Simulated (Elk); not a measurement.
# Eigenvalues along a path: a virtual crystal with nuclear charges 22.91

```
cell (Å)
  -1.5121 1.5121 1.5121
  1.5121 -1.5121 1.5121
  1.5121 1.5121 -1.5121
atom  nuclear charge  fractional position
  1  22.91  0.0000 0.0000 0.0000
```

The cell is a prototype at a set volume, not relaxed; it needn't be the stable phase.

Computed with Elk 11.2.3 (with local patches); functional LDA, scalar-relativistic. Settings: a Γ-centred 18×18×18 k mesh, Fermi–Dirac smearing of 0.082 eV, R·Kmax = 7.5, lmax = 8, sphere radii Z=22.91 2.35 bohr, no spin polarisation. Methods: all-electron APW+lo with Dirac cores.

Fractional nuclear charges stand for the mean of neighbouring elements (virtual-crystal approximation).

Elk's basis wasn't converged run by run.

Path points, in fractions of the reciprocal vectors: Γ (0.000, 0.000, 0.000), H (0.500, -0.500, 0.500), N (0.000, 0.000, 0.500), P (0.250, 0.250, 0.250). The distance column jumps between branches of the path. Levels in eV from the Fermi level; bands 5 to 10, counted from the lowest band of the run. The gap is zero.

```
# k(1/Å) point b5 b6 b7 b8 b9 b10
0.000 Γ -6.47 0.44 0.44 0.44 2.40 2.40
0.208 - -6.27 0.42 0.42 0.51 2.25 2.46
0.416 - -5.70 0.42 0.42 0.72 1.80 2.63
0.623 - -4.82 0.44 0.44 1.05 1.12 2.85
0.831 - -3.79 0.32 0.58 0.58 1.48 3.13
1.039 - -2.84 -0.52 0.87 0.87 1.98 3.56
1.247 - -2.28 -1.31 1.35 1.35 2.50 4.38
1.454 - -2.25 -1.98 2.00 2.00 3.00 5.75
1.662 - -2.52 -2.49 2.75 2.75 3.40 7.51
1.870 - -2.80 -2.80 3.44 3.44 3.66 9.25
2.078 H -2.91 -2.91 3.75 3.75 3.75 10.09
2.287 - -2.80 -2.79 3.34 3.43 3.77 9.74
2.497 - -2.52 -2.45 2.37 2.63 3.82 8.85
2.707 - -2.23 -1.89 1.30 1.83 3.90 7.67
2.917 - -2.24 -1.12 0.33 1.51 3.98 6.35
3.127 - -2.58 -0.44 -0.19 1.78 4.06 4.98
3.337 - -2.96 -0.92 0.86 2.22 3.65 4.12
3.547 N -3.10 -1.08 1.66 2.43 2.77 4.14
3.757 - -3.12 -1.02 1.17 2.42 2.73 3.89
3.966 - -3.30 -0.83 0.35 2.31 2.65 3.26
4.176 - -3.91 -0.53 -0.01 2.16 2.46 2.57
4.386 - -4.83 -0.20 0.11 1.67 2.06 2.49
4.596 - -5.69 0.13 0.32 1.02 2.13 2.44
4.806 - -6.27 0.35 0.42 0.58 2.31 2.41
5.016 Γ -6.47 0.44 0.44 0.44 2.40 2.40
5.227 - -6.26 0.38 0.38 0.61 2.36 2.36
5.439 - -5.67 0.16 0.16 1.13 2.29 2.29
5.651 - -4.78 -0.20 -0.20 1.95 2.30 2.30
5.862 - -3.68 -0.61 -0.61 2.39 2.39 3.03
6.074 - -2.55 -0.95 -0.95 2.53 2.53 4.33
6.286 - -1.58 -1.15 -1.15 2.66 2.66 5.77
6.498 - -1.20 -1.20 -1.01 2.78 2.78 7.41
6.709 - -1.12 -1.12 -0.94 2.84 2.84 9.33
6.815 P -1.05 -1.05 -1.05 2.84 2.84 10.33
6.921 - -1.22 -0.98 -0.98 2.84 2.84 9.90
7.133 - -1.55 -0.85 -0.85 2.77 2.77 9.25
7.344 - -1.63 -0.85 -0.85 2.69 2.69 8.94
7.556 - -1.30 -1.06 -1.06 2.68 2.68 8.95
7.768 - -1.48 -1.48 -0.53 2.82 2.82 9.19
7.979 - -2.00 -2.00 0.61 3.08 3.08 9.52
8.191 - -2.47 -2.47 1.97 3.39 3.39 9.82
8.403 - -2.79 -2.79 3.20 3.65 3.65 10.02
8.614 H -2.91 -2.91 3.75 3.75 3.75 10.09
10.414 P -1.05 -1.05 -1.05 2.84 2.84 10.33
10.517 - -1.16 -1.11 -0.90 2.83 2.84 9.54
10.725 - -1.54 -1.26 -0.47 2.73 2.82 7.99
10.933 - -2.17 -1.23 0.14 2.61 2.80 6.54
11.141 - -2.73 -1.15 0.88 2.50 2.78 5.23
11.348 - -3.06 -1.09 1.54 2.43 2.77 4.28
11.452 N -3.10 -1.08 1.66 2.43 2.77 4.14
```

The Elk run behind this needed 14 s on one thread of Arm Neoverse V2. The command was `OMP_NUM_THREADS=1 elk`. The host was shared with other jobs, which can slow a run.
